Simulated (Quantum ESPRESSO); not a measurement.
A calculation with Quantum ESPRESSO 7.5 of ZrB (ASE script, structure from a CIF):

Contents of run.py:

```python
import numpy as np
from ase.calculators.espresso import Espresso, EspressoProfile
import spglib
from ase import Atoms
from ase.io import read

atoms = read('ZrB.cif')
cell, pos, num = spglib.standardize_cell((atoms.cell[:], atoms.get_scaled_positions(), atoms.numbers), to_primitive=True, symprec=1e-4)
atoms = Atoms(numbers=num, cell=cell, scaled_positions=pos, pbc=True)

input_data = {
    'control': {'calculation': 'scf', 'prefix': 'pwscf', 'outdir': './tmp', 'tprnfor': True, 'tstress': True, 'disk_io': 'nowf'},
    'system': {'ecutwfc': 55.0, 'ecutrho': 440.0, 'nbnd': 13, 'occupations': 'smearing', 'smearing': 'fd', 'degauss': 0.00367493},
    'electrons': {'conv_thr': 4e-10, 'electron_maxstep': 120, 'mixing_beta': 0.5},
}
pseudopotentials = {'B': 'b_pbe_v1.4.uspp.F.UPF', 'Zr': 'Zr_pbe_v1.uspp.F.UPF'}
profile = EspressoProfile(command='pw.x', pseudo_dir='pseudo')
dft = Espresso(profile=profile, input_data=input_data, pseudopotentials=pseudopotentials, kpts=(8, 8, 9), koffset=(0, 0, 0))
atoms.calc = dft

print(f'energy {atoms.get_potential_energy():.8f} eV')
print('forces (eV/A)')
print(np.round(atoms.get_forces(), 6))
print('stress (eV/A^3, Voigt)')
print(np.round(atoms.get_stress(), 8))
print(f'Fermi level {dft.get_fermi_level():.4f} eV')
```

Contents of ZrB.cif:

```cif
data_ZrB
_cell_length_a 3.30628789
_cell_length_b 3.35484189
_cell_length_c 2.94334259
_cell_angle_alpha 90.00000000
_cell_angle_beta 90.00000000
_cell_angle_gamma 90.00000000
_space_group_name_H-M_alt 'Pmm2'
_space_group_name_Hall 'P 2 -2'
_space_group_IT_number 25
loop_
_space_group_symop_operation_xyz
'x,y,z'
'-x,-y,z'
'-x,y,z'
'x,-y,z'
loop_
_atom_site_label
_atom_site_type_symbol
_atom_site_symmetry_multiplicity
_atom_site_Wyckoff_symbol
_atom_site_fract_x
_atom_site_fract_y
_atom_site_fract_z
_atom_site_occupancy
Zr1 Zr 1 b 0.0000000000 0.5000000000 0.1430201400 1
B1 B 1 c 0.5000000000 0.0000000000 0.7684669200 1
```

Potentials or basis: SSSP 1.3 efficiency PBE.

Command:

```bash
$ OMP_NUM_THREADS=1 python run.py
```

The cell was built by a generator and needn't be a form met in nature.

Q: Write the same calculation in another form: native input, structure typed inline.

A: As run:

pw.in

```
&CONTROL
  calculation = 'scf'
  prefix = 'pwscf'
  outdir = './tmp'
  pseudo_dir = './pseudo'
  tprnfor = .true.
  tstress = .true.
  disk_io = 'nowf'
/
&SYSTEM
  ibrav = 0
  nat = 2
  ntyp = 2
  ecutwfc = 55
  ecutrho = 440
  nbnd = 13
  occupations = 'smearing'
  smearing = 'fd'
  degauss = 0.00367493
/
&ELECTRONS
  conv_thr = 4d-10
  electron_maxstep = 120
  mixing_beta = 0.5
/
ATOMIC_SPECIES
Zr    91.2240 Zr_pbe_v1.uspp.F.UPF
B     10.8100 b_pbe_v1.4.uspp.F.UPF
CELL_PARAMETERS angstrom
   3.3062878900    0.0000000000    0.0000000000
   0.0000000000    3.3548418900    0.0000000000
   0.0000000000    0.0000000000    2.9433425900
ATOMIC_POSITIONS crystal
Zr     0.0000000000    0.5000000000    0.1430201400
B      0.5000000000    0.0000000000    0.7684669200
K_POINTS automatic
8 8 9 0 0 0
```

Potentials or basis: SSSP 1.3 efficiency PBE.

The run is started by

```bash
$ OMP_NUM_THREADS=1 pw.x -in pw.in > pw.out
```

Both were run:

|  | ASE script, structure from a CIF | native input, structure typed inline |
| --- | --- | --- |
| Pressure | -16.2 GPa | -16.2 GPa |
| Largest force | 0.202 eV/Å | 0.202 eV/Å |
| Band gap on the k mesh | none (metal or under the smearing width) | none (metal or under the smearing width) |

Keys that steer only the numerical path or the files written may differ.

Caveat: so large a pressure means that the cell lies far from this level's equilibrium, or that cutoff or potentials fall short.

Timing: two timed runs behind this (PBE single point; inputs of 2 atoms) took 33 s of wall time each, on one thread of Arm Neoverse V2. The hosts were shared with other jobs, which can slow a run.
